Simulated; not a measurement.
SnS (rocksalt type), DFT, PBEsol, PAW with the program's default frozen-core files, scalar-relativistic, on 1 thread of Intel(R) Xeon(R) Platinum 8488C (Sapphire Rapids) (shared host).

Command: `dft run input.yaml --threads 1 --pin off --max-ram 2048MiB --backend cpu --events-out ev --progress --plain --runs-dir out`

```yaml
crystal:
  lattice:
    - [0.0, 2.6655231751, 2.6655231751]
    - [2.6655231751, 0.0, 2.6655231751]
    - [2.6655231751, 2.6655231751, 0.0]
  atoms:
    - { symbol: Sn, position: [0.0, 0.0, 0.0] }
    - { symbol: S, position: [0.5, 0.5, 0.5] }
kpoints:
  mp_grid: { grid: [15, 15, 15] }
scf:
  occupations: { method: fermi_dirac, width: 0.08 }
hamiltonian:
  xc: pbesol
  pseudopotentials: { kind: paw }
output:
  forces: true
  stress: true
  eigenvalues: true
  populations: true
```

Task: How large is the problem that the program sets up?

Result: 120 irreducible k-points, 725 plane waves at Γ, 14 bands.

Task: About how long does it take?

Result: 3.2 s of wall time for 7 SCF iterations. Times on shared machines scatter by tens of per cent.
